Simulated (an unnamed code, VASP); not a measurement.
## Mg4Sn in VASP and in the unnamed code

Contents of INCAR:

```
SYSTEM = Mg4Sn
ALGO = Fast ; EDIFF = 1E-6
EDIFFG = -0.04 ; ENCUT = 600
GGA = PE ; IBRION = 2
ISIF = 3 ; ISMEAR = 0
LASPH = .True. ; LCHARG = .False.
LREAL = .False. ; LWAVE = .False.
NELM = 80 ; NSW = 90
PREC = Accurate ; SIGMA = 0.1
```

Contents of KPOINTS:

```
k-points
0
Gamma
  4 4 4
  0 0 0
```

Contents of POSCAR:

```
Mg4Sn
1.0
   -2.8929562800      2.8929562800      2.8929562800
    2.8929562800     -2.8929562800      2.8929562800
    2.8929562800      2.8929562800     -2.8929562800
Mg Sn
4 1
Direct
    0.0000000000      0.0000000000      0.5000000000
    0.5000000000      0.0000000000      0.0000000000
    0.0000000000      0.5000000000      0.0000000000
    0.5000000000      0.5000000000      0.5000000000
    0.0000000000      0.0000000000      0.0000000000
```

Input for the unnamed code:

```yaml
crystal:
  lattice:
    - [-2.89295628, 2.89295628, 2.89295628]
    - [2.89295628, -2.89295628, 2.89295628]
    - [2.89295628, 2.89295628, -2.89295628]
  atoms:
    - { symbol: Mg, position: [0.0, 0.0, 0.5] }
    - { symbol: Mg, position: [0.5, 0.0, 0.0] }
    - { symbol: Mg, position: [0.0, 0.5, 0.0] }
    - { symbol: Mg, position: [0.5, 0.5, 0.5] }
    - { symbol: Sn, position: [0.0, 0.0, 0.0] }
basis:
  ecutwfc: 420
kpoints:
  mp_grid: { grid: [4, 4, 4] }
hamiltonian:
  xc: pbe
scf:
  occupations: { method: gaussian, width: 0.1 }
  lower_state_search: "off"
output:
  forces: true
  stress: true
  eigenvalues: true
relax:
  adjacent_minimum: "off"
  f_tol: 0.04
  max_steps: 70
  cell: { stress_tol: 0.4 }
```

Change from the starting cell: species swapped into the Hg4Pt type (Im-3m, No. 229).

Alike in both runs: task relaxation of cell and atoms; functional PBE; k mesh 4 × 4 × 4; occupations gaussian, width 0.1 eV; no spin polarisation.

```csv
,VASP,unnamed code
version,VASP 6.6.1,unnamed code
potentials or method,"VASP PAW PBE potentials, release 64 (Mg, Sn_d)","scalar-relativistic, plane waves, PAW"
plane-wave cutoff (eV),600,420
valence electrons in the cell,22,54
```

The unnamed code gave:

| Item | Value |
| --- | --- |
| gap on the k mesh at the Fermi level, each at its own relaxed structure (eV) | none |
| relaxed volume (Å³/atom) | 29.09 |
| relaxed cell length with the largest relative difference (Å) | 5.738 |
| energy change over the relaxation (meV/atom) | -650 |

Q: Which values does VASP return?

A: gap on the k mesh at the Fermi level, each at its own relaxed structure (eV): none; relaxed volume (Å³/atom): 29.41; relaxed cell length with the largest relative difference (Å): 5.759; energy change over the relaxation (meV/atom): -645.

A gap of «none» marks a metal or a gap that the smearing closes. The two sets of potentials don't hold the same shells in valence.

Caveats: the k mesh is coarse (spacing up to 0.38 Å⁻¹), so the values aren't converged; the volume moved by over 15 %.

Time and hardware:

|  | VASP | unnamed code |
| --- | --- | --- |
| wall time | not given | 11 s |
| run on | 1 core | 1 thread |
| processor | Intel Xeon Platinum 8259CL (Skylake/Cascade Lake) | Arm Neoverse V1 |
| launch command | `mpirun -np 1 vasp_std > vasp.out` | `dft run input.yaml --threads 1 --pin off --max-ram 2048MiB --backend cpu --events-out ev --progress --plain --runs-dir out` |

Each time is that of a single run on a shared host, so it is rough. The unnamed code's time covers its whole relaxation, of 6 steps. The unnamed code was a development build. These times show the scale of the cost.
